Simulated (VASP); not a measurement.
# ZnSnN2 (Pmc2_1) in VASP: a series of runs

Runs on ZnSnN2. Level: PBE. Tasks: equation of state.

Program: VASP 6.6.1. These are calculated values, not measurements. Logs are shortened: lines on timing, memory, paths and dates and some standing lists are left out, and cuts for length are marked.

### 1 The structure

Symmetry: Pmc2_1, No. 26, orthorhombic system. The conventional cell has a = 3.409 Å, b = 5.892 Å, c = 5.541 Å, α = 90.00°, β = 90.00°, γ = 90.00°. Zn (site symmetry m) is surrounded by 4 N at 2.06 to 2.08 Å. Sn (site symmetry m) is surrounded by 4 N at 2.09 to 2.10 Å. N (site symmetry m) is surrounded by 2 Zn at 2.06 to 2.08 Å and 2 Sn at 2.09 Å. N (site symmetry m) has 2 Zn at 2.07 Å and 2 Sn at 2.10 Å as nearest neighbours.

The cell was built by a generator and needn't be a form met in nature.

### 2 Equation of state, PBE, 13.91 Å³/atom

File INCAR:

```
  ALGO = Normal
  EDIFF = 1E-6
  EDIFFG = -0.02
  ENCUT = 520
  GGA = PE
  IBRION = 2
  ISIF = 4
  ISMEAR = 0
  KPAR = 4
  LASPH = T
  LCHARG = F
  LREAL = F
  LWAVE = F
  NELM = 100
  NSW = 30
  PREC = Accurate
  SIGMA = 0.1
```

File KPOINTS:

```
k-points
0
Gamma
  10 6 6
```

File POSCAR:

```
ZnSnN2
1.0
    3.4090800000      0.0000000000      0.0000000000
    0.0000000000      5.8915800000      0.0000000000
    0.0000000000      0.0000000000      5.5414200000
Zn Sn N
2 2 4
Direct
    0.0000000000      0.1679380000      0.4986160000
    0.0000000000      0.8320620000      0.9986160000
    0.5000000000      0.3286100000      0.9999220000
    0.5000000000      0.6713900000      0.4999220000
    0.0000000000      0.1611040000      0.8732090000
    0.5000000000      0.3337580000      0.3784300000
    0.5000000000      0.6662420000      0.8784300000
    0.0000000000      0.8388960000      0.3732090000
```

Potentials or basis: VASP PAW PBE potentials, release 64 (Zn, Sn_d, N).

The run is started by

```
$ cat potpaw_PBE.64/Zn/POTCAR potpaw_PBE.64/Sn_d/POTCAR potpaw_PBE.64/N/POTCAR > POTCAR
$ mpirun -np 4 vasp_std > vasp.out
```

OUTCAR:

```text
EDIFF = 1E-6
   EDIFFG = -0.02
   ENCUT = 520
   GGA = PE
   IBRION = 2
   ISIF = 4
   ISMEAR = 0
   LASPH = T
   LREAL = F
   NELM = 100
   NSW = 30
   PREC = Accurate

 ion  position               nearest neighbor table
   1  0.000  0.168  0.499-   8 2.06   6 2.07   6 2.07   5 2.08   3 3.38   3 3.38   4 3.39   4 3.39
                             3 3.39   3 3.39
   2  0.000  0.832  0.999-   5 2.06   7 2.07   7 2.07   8 2.08   4 3.38   4 3.38   3 3.39   3 3.39
                             4 3.39   4 3.39
   3  0.500  0.329  1.000-   5 2.09   5 2.09   6 2.10   7 2.10   1 3.38   1 3.38   2 3.39   2 3.39
                             1 3.39   1 3.39   4 3.43   4 3.43
   4  0.500  0.671  0.500-   8 2.09   8 2.09   7 2.10   6 2.10   2 3.38   2 3.38   1 3.39   1 3.39
                             2 3.39   2 3.39   3 3.43   3 3.43
   5  0.000  0.161  0.873-   2 2.06   1 2.08   3 2.09   3 2.09
   6  0.500  0.334  0.378-   1 2.07   1 2.07   3 2.10   4 2.10
   7  0.500  0.666  0.878-   2 2.07   2 2.07   4 2.10   3 2.10
   8  0.000  0.839  0.373-   1 2.06   2 2.08   4 2.09   4 2.09

  LATTYP: Found a simple orthorhombic cell.
 ALAT       =     3.4090800000
 B/A-ratio  =     1.6254884016
 C/A-ratio  =     1.7282023302

  Lattice vectors:

 A1 = (  -3.4090800000,   0.0000000000,   0.0000000000)
 A2 = (   0.0000000000,   0.0000000000,   5.5414200000)
 A3 = (   0.0000000000,   5.8915800000,   0.0000000000)

Analysis of symmetry for initial positions (statically):
=====================================================================
 Subroutine PRICEL returns:
 Original cell was already a primitive cell.

 Routine SETGRP: Setting up the symmetry group for a
 simple orthorhombic supercell.

 Subroutine GETGRP returns: Found  4 space group operations
 (whereof  2 operations were pure point group operations)
 out of a pool of  8 trial point group operations.

The static configuration has the point symmetry C_1h.
 The point group associated with its full space group is C_2v.

Analysis of symmetry for dynamics (positions and initial velocities):
=====================================================================
 Subroutine PRICEL returns:
 Original cell was already a primitive cell.

 Routine SETGRP: Setting up the symmetry group for a
 simple orthorhombic supercell.

 Subroutine GETGRP returns: Found  4 space group operations
 (whereof  2 operations were pure point group operations)
 out of a pool of  8 trial point group operations.

The dynamic configuration has the point symmetry C_1h.
 The point group associated with its full space group is C_2v.

 Subroutine INISYM returns: Found  4 space group operations
 (whereof  2 operations are pure point group operations),
 and found     1 'primitive' translations

----------------------------------------------------------------------------------------

                                     Primitive cell

  volume of cell :     111.2987

  direct lattice vectors                    reciprocal lattice vectors
     3.409080000  0.000000000  0.000000000     0.293334272  0.000000000  0.000000000
     0.000000000  5.891580000  0.000000000     0.000000000  0.169733756  0.000000000
     0.000000000  0.000000000  5.541420000     0.000000000  0.000000000  0.180459160

  length of vectors
     3.409080000  5.891580000  5.541420000     0.293334272  0.169733756  0.180459160

  position of ions in fractional coordinates (direct lattice)
     0.000000000  0.167938000  0.498616000
     0.000000000  0.832062000  0.998616000
     0.500000000  0.328610000  0.999922000
     0.500000000  0.671390000  0.499922000
     0.000000000  0.161104000  0.873209000
     0.500000000  0.333758000  0.378430000
     0.500000000  0.666242000  0.878430000
     0.000000000  0.838896000  0.373209000

  ion indices of the primitive-cell ions
   primitive index   ion index
                 1           1
                 2           2
                 3           3
                 4           4
                 5           5
                 6           6
                 7           7
                 8           8

----------------------------------------------------------------------------------------

 KPOINTS: k-points

Automatic generation of k-mesh.
 Grid dimensions read from file:
 generate k-points for:   10    6    6

 Generating k-lattice:

  Cartesian coordinates                     Fractional coordinates (reciprocal lattice)
     0.029333427  0.000000000  0.000000000     0.100000000  0.000000000  0.000000000
     0.000000000  0.028288959  0.000000000     0.000000000  0.166666667  0.000000000
     0.000000000  0.000000000  0.030076527     0.000000000  0.000000000  0.166666667

  Length of vectors
     0.029333427  0.028288959  0.030076527

  Shift w.r.t. Gamma in fractional coordinates (k-lattice)
     0.000000000  0.000000000  0.000000000

 Subroutine IBZKPT returns following result:
 ===========================================

 Found     96 irreducible k-points:

 Following reciprocal coordinates:
            Coordinates               Weight
  0.000000  0.000000  0.000000      1.000000
  0.100000  0.000000  0.000000      2.000000
  0.200000  0.000000  0.000000      2.000000
  0.300000  0.000000  0.000000      2.000000
  0.400000  0.000000  0.000000      2.000000
  0.500000  0.000000  0.000000      1.000000
[... 16 lines left out ...]
  0.400000  0.500000  0.000000      2.000000
  0.500000  0.500000  0.000000      1.000000
 [... further k-points ...]
   k-points           NKPTS =     96   k-points in BZ     NKDIM =     96   number of bands    NBANDS=     43
   number of dos      NEDOS =    301   number of ions     NIONS =      8
   total plane-waves  NPLWV =  56448
   dimension x,y,z NGX =    28 NGY =   48 NGZ =   42
   dimension x,y,z NGXF=    56 NGYF=   96 NGZF=   84
   ions per type =               2   2   4
   NGX,Y,Z   is equivalent  to a cutoff of  13.65, 13.54, 12.60 a.u.
   NGXF,Y,Z  is equivalent  to a cutoff of  27.31, 27.09, 25.20 a.u.
 SYSTEM =  unknown system
   PREC   = accura    normal or accurate (medium, high low for compatibility)
   ISTART =      0    job   : 0-new  1-cont  2-samecut
   ICHARG =      2    charge: 1-file 2-atom 10-const
   ISPIN  =      1    spin polarized calculation?
   LNONCOLLINEAR =      F non collinear calculations
   LSORBIT =      F    spin-orbit coupling
   LASPH  =      T    aspherical Exc in radial PAW
   ENCUT  =  520.0 eV  38.22 Ry    6.18 a.u.   6.34 10.95 10.30*2*pi/ulx,y,z
   NELM   =    100;   NELMIN=  2; NELMDL= -5     # of ELM steps
   EDIFF  = 0.1E-05   stopping-criterion for ELM
   LREAL  =      F    real-space projection
   EDIFFG = -.2E-01   stopping-criterion for IOM
   NSW    =     30    number of steps for IOM
   IBRION =      2    ionic relax: 0-MD 1-quasi-New 2-CG
   NFREE  =      1    steps in history (QN), initial steepest desc. (CG)
   ISIF   =      4    stress and relaxation
   ISYM   =      2    0-nonsym 1-usesym 2-fastsym
   POTIM  = 0.5000    time-step for ionic-motion
   TEBEG  =    0.0;   TEEND  =   0.0 temperature during run
   PSTRESS=    0.0 pullay stress
   NELECT =      72.0000    total number of electrons
   NUPDOWN=      -1.0000    fix difference up-down
   EMIN   =  10.00;   EMAX   =-10.00  energy-range for DOS
   EFERMI =   0.00;   METHOD = LEGACY
   ISMEAR =     0;   SIGMA  =   0.10  broadening in eV -4-tet -1-fermi 0-gaus
   EFERMI_NEDOS =   21; number of points for ismear=-14 and -15
   IALGO  =     38    algorithm
   IMIX   =      4    mixing-type and parameters
     AMIX     =   0.40;   BMIX     =  1.00
     AMIX_MAG =   1.60;   BMIX_MAG =  1.00
  volume/ion in A,a.u.               =      13.91        93.89
  Fermi-wavevector in a.u.,A,eV,Ry     =   1.415867  2.675600 27.275301  2.004678
  Thomas-Fermi vector in A             =   2.537260
   LORBIT       =      0    0 simple, 1 ext, 2 COOP (PROOUT), +10 PAW based schemes
   GGA     = PE    functional components
   LHFCALC =     F    Hartree Fock is set to
   AEXX    =    0.0000 exact exchange contribution
   IVDW    =     0    specifies the selected vdW correction
   LEPSILON=     F    determine dielectric tensor
   LRPA    =     F    only Hartree local field effects (RPA)
 conjugate gradient relaxation of ions
 non-spin polarized calculation
 Gauss-broadening in eV      SIGMA  =   0.10
  energy-cutoff  :      520.00
  volume of cell :      111.30
 maximum number of plane-waves:      3020
 NGX is ok and might be reduce to    28
   NGX = 13   NGY = 21   NGZ = 21

 number of electron      72.0000002 magnetization

 Free energy of the ion-electron system (eV)
  ---------------------------------------------------
  ext. energy  EPLUGINS =         0.00000000
  ---------------------------------------------------
  free energy    TOTEN  =       -42.86367491 eV

  energy without entropy =      -42.86306195  energy(sigma->0) =      -42.86336843

 E-fermi :   5.1505     XC(G=0): -10.9073

 val. band max:        5.1309016181   @ k =   0.0000   0.0000   0.0000
 cond. band min:       5.9559247350   @ k =   0.0000   0.1667   0.0000
 fundamental gap:      0.8250231168
 Fermi energy:         5.1505445816

 k-point     1 :       0.0000    0.0000    0.0000
  band No.  band energies     occupation
      1     -15.9771      2.00000
      2     -15.9402      2.00000
      3     -15.8880      2.00000
      4     -15.7488      2.00000
      5     -15.7479      2.00000
      6     -15.7447      2.00000
[... 35 lines left out ...]
     42      12.1278      0.00000
     43      12.5914      0.00000

 k-point     2 :       0.1000    0.0000    0.0000
  band No.  band energies     occupation
      1     -15.9633      2.00000
      2     -15.9376      2.00000
      3     -15.8785      2.00000
      4     -15.7593      2.00000
      5     -15.7524      2.00000
      6     -15.7472      2.00000
[... 35 lines left out ...]
     42      12.0583      0.00000
     43      12.4801      0.00000

 k-point     3 :       0.2000    0.0000    0.0000
  band No.  band energies     occupation
      1     -15.9321      2.00000
      2     -15.9307      2.00000
      3     -15.8663      2.00000
      4     -15.7844      2.00000
      5     -15.7620      2.00000
      6     -15.7438      2.00000
[... 35 lines left out ...]
     42      11.8211      0.00000
     43      12.1678      0.00000

 k-point     4 :       0.3000    0.0000    0.0000
  band No.  band energies     occupation
      1     -15.9265      2.00000
      2     -15.9063      2.00000
      3     -15.8794      2.00000
      4     -15.8017      2.00000
      5     -15.7572      2.00000
      6     -15.7385      2.00000
[... 863 lines left out ...]
     42      11.1211      0.00000
     43      11.8448      0.00000

 k-point    23 :       0.4000    0.5000    0.0000
  band No.  band energies     occupation
      1     -15.9204      2.00000
      2     -15.9062      2.00000
      3     -15.9061      2.00000
      4     -15.7971      2.00000
      5     -15.7479      2.00000
      6     -15.7323      2.00000
[... 35 lines left out ...]
     42      10.6083      0.00000
     43      11.3497      0.00000

 k-point    24 :       0.5000    0.5000    0.0000
  band No.  band energies     occupation
      1     -15.9179      2.00000
      2     -15.9175      2.00000
      3     -15.9111      2.00000
      4     -15.7922      2.00000
      5     -15.7457      2.00000
      6     -15.7292      2.00000
[... 35 lines left out ...]
     42      10.5750      0.00000
     43      11.1241      0.00000

 [... further k-points ...]

------------------------ aborting loop because EDIFF is reached ----------------------------------------

  FORCE on cell =-STRESS in cart. coord.  units (eV):
  Direction    XX          YY          ZZ          XY          YZ          ZX
  --------------------------------------------------------------------------------------
  -------------------------------------------------------------------------------------
  Total       -0.0143868     -0.0073291     -0.0111801      0.0000000      0.0000000      0.0000000
  in kB       -0.2071028     -0.1055051     -0.1609408      0.0000000      0.0000000      0.0000000
  external PRESSURE =      -0.1578496 kB  Pullay stress =       0.0000000 kB

 VOLUME and BASIS-vectors are now :
 -----------------------------------------------------------------------------
  energy-cutoff  :      520.00
  volume of cell :      111.30
      direct lattice vectors                 reciprocal lattice vectors
     3.409080000  0.000000000  0.000000000     0.293334272  0.000000000  0.000000000
     0.000000000  5.891580000  0.000000000     0.000000000  0.169733756  0.000000000
     0.000000000  0.000000000  5.541420000     0.000000000  0.000000000  0.180459160

 POSITION                                       TOTAL-FORCE (eV/Angst)
 -----------------------------------------------------------------------------------
      0.00000      0.98942      2.76304         0.000000     -0.002273     -0.000890
      0.00000      4.90216      5.53375         0.000000      0.002273     -0.000890
      1.70454      1.93603      5.54099         0.000000     -0.001091      0.000158
      1.70454      3.95555      2.77028         0.000000      0.001091      0.000158
      0.00000      0.94916      4.83882         0.000000     -0.002416     -0.000179
      1.70454      1.96636      2.09704         0.000000      0.001115      0.000911
      1.70454      3.92522      4.86775         0.000000     -0.001115      0.000911
      0.00000      4.94242      2.06811         0.000000      0.002416     -0.000179
 -----------------------------------------------------------------------------------
    total drift:                                0.000000      0.000000      0.000758

  FREE ENERGIE OF THE ION-ELECTRON SYSTEM (eV)
  ---------------------------------------------------
  free  energy   TOTEN  =       -42.8636749084 eV

  energy  without entropy=      -42.8630619499  energy(sigma->0) =      -42.86336843

 reached required accuracy - stopping structural energy minimisation
```

Run time: 86 s. Hardware: 4 MPI ranks of AMD EPYC 9R45 (Zen 5), shared host; peak memory 0.48 GiB.

Results:

| Item | Value |
| --- | --- |
| Free energy | -42.8637 eV |
| Pressure | 0.0 GPa |
| Band gap on the k mesh | none (metal or under the smearing width) |

### 3 Equation of state, PBE, 13.49 Å³/atom (volume scaled by 0.97)

INCAR is that of step 2.

KPOINTS is that of step 2.

Edit POSCAR of step 2 so:

```diff
@@ -2,5 +2,5 @@
 1.0
-    3.4090800000      0.0000000000      0.0000000000
-    0.0000000000      5.8915800000      0.0000000000
-    0.0000000000      0.0000000000      5.5414200000
+    3.3746424940      0.0000000000      0.0000000000
+    0.0000000000      5.8320650219      0.0000000000
+    0.0000000000      0.0000000000      5.4854422334
 Zn Sn N
```

Potentials or basis: VASP PAW PBE potentials, release 64 (Zn, Sn_d, N).

The run is started by

```
$ cat potpaw_PBE.64/Zn/POTCAR potpaw_PBE.64/Sn_d/POTCAR potpaw_PBE.64/N/POTCAR > POTCAR
$ mpirun -np 4 vasp_std > vasp.out
```

Run time: 2.3 min. Hardware: 4 MPI ranks of AMD EPYC 9R45 (Zen 5), shared host; peak memory 0.48 GiB.

The run converged. Its results:

```
Free energy            : -42.8175 eV
Pressure               : 4.4 GPa
Largest force          : 0.017 eV/Å
Band gap on the k mesh : 0.13 eV, direct
```

Caveat: spin-orbit coupling is left out, which moves the levels of the heavy elements.

### 4 Equation of state, PBE, 14.33 Å³/atom (volume scaled by 1.03)

INCAR is that of step 3.

KPOINTS is that of step 3.

Edit POSCAR of step 3 so:

```diff
@@ -2,5 +2,5 @@
 1.0
-    3.3746424940      0.0000000000      0.0000000000
-    0.0000000000      5.8320650219      0.0000000000
-    0.0000000000      0.0000000000      5.4854422334
+    3.4428354626      0.0000000000      0.0000000000
+    0.0000000000      5.9499162691      0.0000000000
+    0.0000000000      0.0000000000      5.5962891130
 Zn Sn N
```

The run is started by

```
$ cat potpaw_PBE.64/Zn/POTCAR potpaw_PBE.64/Sn_d/POTCAR potpaw_PBE.64/N/POTCAR > POTCAR
$ mpirun -np 4 vasp_std > vasp.out
```

Run time: 2.4 min. Hardware: 4 MPI ranks of AMD EPYC 9R45 (Zen 5), shared host; peak memory 0.51 GiB.

Results (log left out):

```yaml
Free_energy: -42.8264 eV
Pressure: -3.7 GPa
Largest_force: 0.011 eV/Å
Band_gap_on_the_k_mesh: none (metal or under the smearing width)
```

### 5 Equation of state, PBE, 13.08 Å³/atom (volume scaled by 0.94)

INCAR is that of step 4.

KPOINTS is that of step 4.

Edit POSCAR of step 4 so:

```diff
@@ -2,5 +2,5 @@
 1.0
-    3.4428354626      0.0000000000      0.0000000000
-    0.0000000000      5.9499162691      0.0000000000
-    0.0000000000      0.0000000000      5.5962891130
+    3.3394874115      0.0000000000      0.0000000000
+    0.0000000000      5.7713099264      0.0000000000
+    0.0000000000      0.0000000000      5.4282980546
 Zn Sn N
```

The run is started by

```
$ cat potpaw_PBE.64/Zn/POTCAR potpaw_PBE.64/Sn_d/POTCAR potpaw_PBE.64/N/POTCAR > POTCAR
$ mpirun -np 4 vasp_std > vasp.out
```

It took 4.2 min on 4 MPI ranks of AMD EPYC 9R45 (Zen 5), shared host; peak memory 0.47 GiB.

Results (log left out):

```yaml
Free_energy: -42.6732 eV
Pressure: 9.5 GPa
Largest_force: 0.012 eV/Å
Band_gap_on_the_k_mesh: 0.23 eV, direct
```

Caveat: spin-orbit coupling is left out, which moves the levels of the heavy elements.

### 6 Equation of state, PBE, 14.75 Å³/atom (volume scaled by 1.06)

INCAR is that of step 5.

KPOINTS is that of step 5.

Edit POSCAR of step 5 so:

```diff
@@ -2,5 +2,5 @@
 1.0
-    3.3394874115      0.0000000000      0.0000000000
-    0.0000000000      5.7713099264      0.0000000000
-    0.0000000000      0.0000000000      5.4282980546
+    3.4759416807      0.0000000000      0.0000000000
+    0.0000000000      6.0071305123      0.0000000000
+    0.0000000000      0.0000000000      5.6501028864
 Zn Sn N
```

Potentials or basis: VASP PAW PBE potentials, release 64 (Zn, Sn_d, N).

The run is started by

```
$ cat potpaw_PBE.64/Zn/POTCAR potpaw_PBE.64/Sn_d/POTCAR potpaw_PBE.64/N/POTCAR > POTCAR
$ mpirun -np 4 vasp_std > vasp.out
```

Run time: 3.6 min. Hardware: 4 MPI ranks of AMD EPYC 9R45 (Zen 5), shared host; peak memory 0.51 GiB.

Results (log left out):

```yaml
Free_energy: -42.7189 eV
Pressure: -6.8 GPa
Largest_force: 0.012 eV/Å
Band_gap_on_the_k_mesh: none (metal or under the smearing width)
```
